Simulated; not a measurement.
# LaZn: the change of pressure and energy above given cell with volume ratio

Results calculated with an electronic-structure code, not measured. Plane-wave density functional theory, PAW datasets, Gaussian smearing 0.05 eV: equation of state, the given zero-pressure cell scaled in volume with shape and atoms relaxed.

The cell before it is scaled or strained (space group Pm-3m, No. 221):
```
LaZn
1.0
      3.8168     0.0000     0.0000
      0.0000     3.8168     0.0000
      0.0000     0.0000     3.8168
La Zn
1 1
Direct
  0.00000 0.00000 0.00000
  0.50000 0.50000 0.50000
```

Settings of every row: functional RPBE; exact exchange fraction 0; fraction rule fixed; exchange screening 0 Å⁻¹; dispersion none; spin treatment none; moment partition spheres; spin axis none; wave cutoff 420 eV; k mesh 8x8x8.

Atom hubbard u: 0 on all atoms.

Limits: no spin-orbit coupling, which matters for these elements.

| row | volume ratio | V (Å³/atom) | pressure (GPa) | energy above given cell (meV per atom) |
| --- | --- | --- | --- | --- |
| 1 | 0.96 | 26.69 | 1.84 | 6.17 |
| 2 | 0.98 | 27.246 | 0.86 | 1.47 |
| 3 | 1 | 27.802 | -0.03 | 0 |
| 4 | 1.02 | 28.358 | ? | ? |
| 5 | 1.04 | 28.914 | -1.57 | 5.63 |

Question: what pressure and energy above given cell should row 4 give?

Worked fit of pressure. Take u = (V_r/V)^(2/3) − 1 with V_r = 27.524 Å³ an atom, which is twice the finite (Eulerian) strain; such expansions in the strain, on which the Birch-Murnaghan equation of state is built, carry the rest volume and the bulk modulus. The shown rows have u = 0.02072, 0.00679, -0.00668, -0.03231. Least squares give pressure = 0.404 + 66.09 × u + 154.1 × u² GPa; a straight line predicts inner rows, each left out in turn, worse (root mean square 0.068 against 0.00049 GPa). All shown rows lie on it to the printed digit. The pressure vanishes at u = -0.0062, or V = 27.78 Å³ an atom, and there the bulk modulus with shape and atoms relaxed is B = −V dP/dV = (2/3)(1 + u) dP/du = 42.5 GPa. The withheld row has u = -0.0197, so the fit gives 0.404 + 66.09 × (-0.0197) + 154.1 × (-0.0197)² = -0.84 GPa.

The calculation gave -0.84 GPa. The fit meets it to the printed digit.

Worked fit of energy above given cell. Take u = (V_r/V)^(2/3) − 1 with V_r = 27.524 Å³ an atom, which is twice the finite (Eulerian) strain; such expansions in the strain, on which the Birch-Murnaghan equation of state is built, carry the rest volume and the bulk modulus. The shown rows have u = 0.02072, 0.00679, -0.00668, -0.03231. Least squares give energy above given cell = 0.348 + 107.4 × u + 8382.7 × u² meV per atom; a straight line predicts inner rows, each left out in turn, worse (root mean square 3.7 against 0.012 meV per atom). The rows lie off it by 0.00, 0.01, 0.00, 0.00. Its lowest point lies at u = -0.0064, or V = 27.79 Å³ an atom, and the curvature there gives the bulk modulus with shape and atoms relaxed, B = (4/9)(1 + u)² E″(u)/V = 42.4 GPa. The withheld row has u = -0.0197, so the fit gives 0.348 + 107.4 × (-0.0197) + 8382.7 × (-0.0197)² = 1.49 meV per atom.

The calculation gave 1.47 meV per atom. The fit lies 0.02 meV per atom (1.4 % of the value, 0.32 % of the column's range) above it; its largest miss of a shown row is 0.01 meV per atom.

Timing: 5 of the runs behind this (RPBE single point; inputs of 2 atoms) took 0.6 to 0.64 s of wall time each (median 0.62 s), on 4 threads of Arm Neoverse V2. Launch command: `dft run input.yaml --threads 4 --pin off --max-ram 6144MiB --backend cpu --events-out ev --progress --plain --runs-dir out`. The hosts were shared with other jobs. The program was a development build.
